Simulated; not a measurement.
**NbGeO: relaxation**

Input:

```yaml
crystal:
  lattice:
    - [5.446215, 0.0, 0.0]
    - [0.0, 5.515251, 0.0]
    - [-1.010651, 0.0, 5.600122]
  atoms:
    - { symbol: O, position: [0.0636, 0.3244, 0.3476] }
    - { symbol: O, position: [0.9364, 0.8244, 0.1524] }
    - { symbol: O, position: [0.9364, 0.6756, 0.6524] }
    - { symbol: O, position: [0.0636, 0.1756, 0.8476] }
    - { symbol: Ge, position: [0.4402, 0.7546, 0.4782] }
    - { symbol: Ge, position: [0.5598, 0.2546, 0.0218] }
    - { symbol: Ge, position: [0.5598, 0.2454, 0.5218] }
    - { symbol: Ge, position: [0.4402, 0.7454, 0.9782] }
    - { symbol: Nb, position: [0.2911, 0.0472, 0.2151] }
    - { symbol: Nb, position: [0.7089, 0.5472, 0.2849] }
    - { symbol: Nb, position: [0.7089, 0.9528, 0.7849] }
    - { symbol: Nb, position: [0.2911, 0.4528, 0.7151] }
  symmetry: { tolerance: 0.0003 }
kpoints:
  mp_grid: { grid: [4, 3, 3], shift: [0, 0, 0] }
magnetization:
  spin_polarized: false
scf:
  occupations: { method: gaussian, width: 0.04 }
  lower_state_search: "off"
hamiltonian:
  pseudopotentials: { kind: paw }
  xc: r2scan
basis:
  ecutwfc: 500
  fft_grid_basis: typed
relax:
  max_steps: 60
  cell: { p_target: 0.0 }
  f_tol: 0.03
output:
  forces: true
  stress: true
  eigenvalues: true
  bader: true
  populations: true
  elf: true
  write_potential: true
  volumetric_format: npy
  dos:
    e_range: [-12, 8]
    de: 0.05
    projected: { site_lists: { Ge: [Ge], Nb: [Nb], O: [O] } }
  write_density: true
checkpoint:
  read: saved_state
```

The command:

```bash
dft run input.yaml --threads 2 --pin off --max-ram 2560MiB --backend cpu --events-out ev --progress --plain --runs-dir out
```

Origin of the cell: a known structure type with other elements, at an estimated volume, so it need not be a known compound.

The saved state is a converged single point of the same cell.

Excerpt of the output:

```
Pseudopotentials: kind: paw
Pseudopotential: O, paw, valence charge 6, recommended cutoff 500 eV (meta_gga), O.paw
Pseudopotential: Ge, paw, valence charge 14, recommended cutoff 500 eV (meta_gga), Ge.paw
Pseudopotential: Nb, paw, valence charge 13, recommended cutoff 500 eV (meta_gga), Nb.paw
Functional definition: r2SCAN
  exchange = r2scan_x(k0 = k0, k1 = k1, a1 = a1)
  correlation = r2scan_c
Crystal: 12 atoms, lattice volume = 168.212 Å³
Basis set: ecut = 500 eV, 4255 PW (Γ), exchange–correlation on 160×180×180 points (64 copies of the dense FFT grid, shifted against one another)
Bands: 80, of which v1, the nominal top of the filled ones, is band 66 counted from 1 (65 counted from 0)
Symmetry: 4 space group operations
[… 12 lines left out …]
Initial density: read from a saved state, or passed on in memory by an earlier SCF of this step, an earlier step, the calling program or the single point that the run made first
Functional: x = r2scan, c = r2scan; τ floored in thin density (d = 2e-4 eV/Å³)
SCF iter   1: F=-37729.879626 eV  HF=-37729.871800 eV  Δρ=1.98e-3  dr2=2.94e-3  dr2_τ=2.13e-3
SCF iter   2: F=-37729.879806 eV  HF=-37729.881853 eV  Δρ=1.02e-3  dr2=2.30e-3  dr2_τ=3.01e-4
SCF iter   3: F=-37729.881362 eV  HF=-37729.881491 eV  Δρ=3.40e-4  dr2=1.85e-4  dr2_τ=2.90e-5
SCF iter   4: F=-37729.881491 eV  HF=-37729.881492 eV  Δρ=5.18e-5  dr2=3.60e-6  dr2_τ=6.36e-7
SCF iter   5: F=-37729.881364 eV  HF=-37729.881364 eV  Δρ=1.14e-5  dr2=1.45e-7  dr2_τ=2.55e-8
SCF iter   6: F=-37729.881364 eV  HF=-37729.881364 eV  Δρ=2.88e-6  dr2=6.10e-9  dr2_τ=2.55e-9
relax step   1: F+E_penalty+E_count = -37729.881364 eV  Δ(F+E_penalty+E_count) = +0.000e0 eV  max|allowed force component| = 8.470e0 eV/Å  Δτ_max = 0.0000 Å  P = +33.267 GPa  Ω = 168.212 Å³ […]
relax step   2: F+E_penalty+E_count = -37737.680224 eV  Δ(F+E_penalty+E_count) = -7.799e0 eV  max|allowed force component| = 4.040e0 eV/Å  Δτ_max = 0.1950 Å  P = +9.547 GPa  Ω = 181.154 Å³  e […]
relax step   3: F+E_penalty+E_count = -37741.329107 eV  Δ(F+E_penalty+E_count) = -3.649e0 eV  max|allowed force component| = 1.997e0 eV/Å  Δτ_max = 0.1948 Å  P = +4.483 GPa  Ω = 185.833 Å³  e […]
relax step   4: F+E_penalty+E_count = -37743.172823 eV  Δ(F+E_penalty+E_count) = -1.844e0 eV  max|allowed force component| = 7.951e-1 eV/Å  Δτ_max = 0.1544 Å  P = +2.931 GPa  Ω = 190.373 Å³ […]
relax step   5: F+E_penalty+E_count = -37743.747387 eV  Δ(F+E_penalty+E_count) = -5.746e-1 eV  max|allowed force component| = 1.093e0 eV/Å  Δτ_max = 0.0837 Å  P = -1.890 GPa  Ω = 198.362 Å³ […]
relax step   6: F+E_penalty+E_count = -37744.668471 eV  Δ(F+E_penalty+E_count) = -9.211e-1 eV  max|allowed force component| = 3.812e-1 eV/Å  Δτ_max = 0.1057 Å  P = -0.949 GPa  Ω = 192.976 Å³ […]
relax step   7: F+E_penalty+E_count = -37744.896513 eV  Δ(F+E_penalty+E_count) = -2.280e-1 eV  max|allowed force component| = 6.415e-1 eV/Å  Δτ_max = 0.0943 Å  P = +0.675 GPa  Ω = 187.106 Å³ […]
relax step   8: F+E_penalty+E_count = -37744.895043 eV  Δ(F+E_penalty+E_count) = +1.470e-3 eV  max|allowed force component| = 7.028e-1 eV/Å  Δτ_max = 0.1193 Å  P = -0.500 GPa  Ω = 189.113 Å³ […]
relax step   9: F+E_penalty+E_count = -37744.972984 eV  Δ(F+E_penalty+E_count) = -7.647e-2 eV  max|allowed force component| = 1.136e-1 eV/Å  Δτ_max = 0.0578 Å  P = -0.425 GPa  Ω = 188.806 Å³ […]
relax step  10: F+E_penalty+E_count = -37744.972837 eV  Δ(F+E_penalty+E_count) = +1.467e-4 eV  max|allowed force component| = 2.031e-1 eV/Å  Δτ_max = 0.0208 Å  P = +0.863 GPa  Ω = 187.403 Å³ […]
relax step  11: F+E_penalty+E_count = -37744.978220 eV  Δ(F+E_penalty+E_count) = -5.236e-3 eV  max|allowed force component| = 1.509e-2 eV/Å  Δτ_max = 0.0113 Å  P = -0.063 GPa  Ω = 188.234 Å³ […]
relax step  12: F+E_penalty+E_count = -37744.978446 eV  Δ(F+E_penalty+E_count) = -2.264e-4 eV  max|allowed force component| = 2.944e-3 eV/Å  Δτ_max = 0.0029 Å  P = -0.004 GPa  Ω = 188.131 Å³ […]
relax step  13: F+E_penalty+E_count = -37745.049890 eV  Δ(F+E_penalty+E_count) = -7.144e-2 eV  max|allowed force component| = 2.157e-3 eV/Å  Δτ_max = 0.0000 Å  P = +0.514 GPa  Ω = 188.131 Å³  stress off target by 1.35e0 GPa […]
relax step  14: F+E_penalty+E_count = -37745.055984 eV  Δ(F+E_penalty+E_count) = -6.094e-3 eV  max|allowed force component| = 2.985e-2 eV/Å  Δτ_max = 0.0132 Å  P = +0.050 GPa  Ω = 188.303 Å³ […]
relax step  15: F+E_penalty+E_count = -37745.056544 eV  Δ(F+E_penalty+E_count) = -5.600e-4 eV  max|allowed force component| = 1.234e-2 eV/Å  Δτ_max = 0.0078 Å  P = -0.024 GPa  Ω = 188.499 Å³ […]
relax step  16: F+E_penalty+E_count = -37745.056762 eV  Δ(F+E_penalty+E_count) = -2.180e-4 eV  max|allowed force component| = 8.730e-3 eV/Å  Δτ_max = 0.0018 Å  P = +0.031 GPa  Ω = 188.401 Å³ […]
relax step  17: F+E_penalty+E_count = -37745.056862 eV  Δ(F+E_penalty+E_count) = -9.978e-5 eV  max|allowed force component| = 8.740e-3 eV/Å  Δτ_max = 0.0000 Å  P = +0.031 GPa  Ω = 188.401 Å³  stress off target by 3.90e-2 GPa […]
SCF 17 converged in 4 iterations: F = -37745.056862 eV  dr2 = 6.10e-11
basis re-selected at this cell: Δ(F+E_penalty+E_count) = -9.978e-5 eV, ΔP = -0.000 GPa vs the last step (what re-selecting the basis moved, of the pressure what is left beyond the Pulay corre […]
SCF converged after 4 iterations
Free energy (F): -37745.056862 eV
Harris-Foulkes:  -37745.056862 eV  (|F-HF|=2.91e-11)
Internal energy: -37745.049910 eV  (E = F + TS)
E sigma→0 (E₀):  -37745.053386 eV
Entropy (-TS):   -0.006952 eV (-0.579 meV/atom)
Fermi energy:    12.756968 eV
--- Per-component energies (eV) ---
  E_band       = -1033.592216
  E_kinetic    = 2721.540123
  E_local      = -14073.282371  (includes V_loc(G=0)·N_el)
  E_nonlocal   = 2340.312940
  E_hartree    = 5695.587529
  E_xc         = -1248.401249
  E_vxc        = -1638.817891  (∫ρ·V_xc dr)
  E_paw        = -21132.863692  (= ΣΔE_a)
  E_vpaw       = -1875.213289  (= ΣTr[D̂ρ^β])
  E_aug_tail   = 0.004187  (compensation charges beyond the density's cutoff)
  E_vtau       = 100.688743  (kinetic-family band-sum trace: ∫τ·v_τ [+ j·A + Jᵃ·Aᵃ] dr)
  E_ewald      = -12042.706827
  E_core_change = -5.240550  (= ΣΔE_core)
  E_smearing   = -0.006952  (= −TS)
  Σ components = -37745.056862   (vs F -37745.056862, Δ=0.00e0)
--- Forces (eV/Å), atoms counted from 1 ---
  atom   1  O     -0.002549     0.007143     0.001232
  atom   2  O      0.002549     0.007143    -0.001232
  atom   3  O      0.002549    -0.007143    -0.001232
  atom   4  O     -0.002549    -0.007143     0.001232
  atom   5  Ge    -0.004619    -0.001271    -0.000813
  atom   6  Ge     0.004619    -0.001271     0.000813
  atom   7  Ge     0.004619     0.001271     0.000813
  atom   8  Ge    -0.004619     0.001271    -0.000813
  atom   9  Nb     0.005539    -0.008740    -0.002813
  atom  10  Nb    -0.005539    -0.008740     0.002813
  atom  11  Nb    -0.005539     0.008740     0.002813
  atom  12  Nb     0.005539     0.008740    -0.002813
  max |Σ_I F_I| component: 8.67e-19 eV/Å
--- Stress (GPa, compression-positive) ---
        0.037190      -0.000000      -0.005155
       -0.000000       0.030327       0.000000
       -0.005154       0.000000       0.024315
  P = ⅓ Tr σ = 0.0306 GPa (0.306 kbar)
--- Relaxed structure (15 steps of the walk, 13 accepted, 2 SCFs on fresh bases) ---
  F+E_penalty+E_count = -37745.056862 eV   max|allowed force component| = 8.740e-3 eV/Å   (the final SCF, on the basis selected at the relaxed cell)
  cell:  # Å, volume = 188.4009 Å³
    - [6.762550, -3.298e-17, 0.148533]
    - [-3.339e-17, 5.326177, 8.005e-17]
    - [-1.102192, 8.741e-17, 5.206456]
  atoms:
    - { symbol: O, position: [0.023710, 0.330967, 0.330833] }
    - { symbol: O, position: [0.976290, 0.830967, 0.169167] }
    - { symbol: O, position: [0.976290, 0.669033, 0.669167] }
    - { symbol: O, position: [0.023710, 0.169033, 0.830833] }
    - { symbol: Ge, position: [0.464105, 0.754784, 0.482863] }
    - { symbol: Ge, position: [0.535895, 0.254784, 0.017137] }
    - { symbol: Ge, position: [0.535895, 0.245216, 0.517137] }
    - { symbol: Ge, position: [0.464105, 0.745216, 0.982863] }
    - { symbol: Nb, position: [0.196719, 0.093039, 0.194587] }
    - { symbol: Nb, position: [0.803281, 0.593039, 0.305413] }
    - { symbol: Nb, position: [0.803281, 0.906961, 0.805413] }
    - { symbol: Nb, position: [0.196719, 0.406961, 0.694587] }
--- Löwdin populations: 12 sites ---
  site symbol       q [e]
     0      O      6.5545
     1      O      6.5545
     2      O      6.5545
     3      O      6.5545
     4     Ge     14.2227
     5     Ge     14.2227
     6     Ge     14.2227
     7     Ge     14.2227
     8     Nb     12.0994
     9     Nb     12.0994
    10     Nb     12.0994
    11     Nb     12.0994
  spilling = 0.003741 (of n_electrons = 132.000000)
--- Bader charges: 12 sites ---
  site symbol  charge [e]  shift [e]
     0      O     -1.2165     0.0013
     1      O     -1.2165     0.0013
     2      O     -1.2165     0.0013
     3      O     -1.2165     0.0013
     4     Ge     -0.5848     0.0000
     5     Ge     -0.5848     0.0000
     6     Ge     -0.5848     0.0000
     7     Ge     -0.5847     0.0000
     8     Nb      1.8013     0.0012
     9     Nb      1.8013     0.0012
    10     Nb      1.8012     0.0012
    11     Nb      1.8012     0.0012
  estimated error of the sums over rays = 4.9e-4 e
```

Before:

Space group P2_1/c (No. 14); the run's cell has a = 5.446 Å, b = 5.515 Å, c = 5.691 Å, α = 90.00°, β = 100.23°, γ = 90.00°. Shortest distances: Nb–O 2.18 Å, Ge–Nb 2.25 Å, Ge–O 2.74 Å, O–O 2.77 Å, Ge–Ge 2.78 Å, Nb–Nb 3.55 Å.

After:

Space group P2_1/c (No. 14); the run's cell has a = 6.764 Å, b = 5.326 Å, c = 5.322 Å, α = 90.00°, β = 100.69°, γ = 90.00°. Shortest distances: Nb–O 1.95 Å, O–O 2.61 Å, Ge–Ge 2.66 Å, Ge–Nb 2.72 Å, Nb–Nb 3.14 Å, Ge–O 3.43 Å.

```yaml
Free_energy_lowered_by: 1264.6 meV/atom
Volume_change: 12.00 %
Final_pressure: 0.03 GPa
Relaxation_steps_listed: 17
Gap_on_the_mesh: none (metal)
```

Caveats: no dispersion correction, so spacings can come out too large where layers or molecules are weakly bound; no moments, though an odd count or open d shells may carry them; the given cell is far from equilibrium, with atoms too close or a volume far off; the k mesh is coarse if the cell is a metal; the relaxation held the start's symmetry, so the end may be a saddle point.

The run took 310 s of wall time on 2 CPU thread(s) of a shared host, from a saved density.
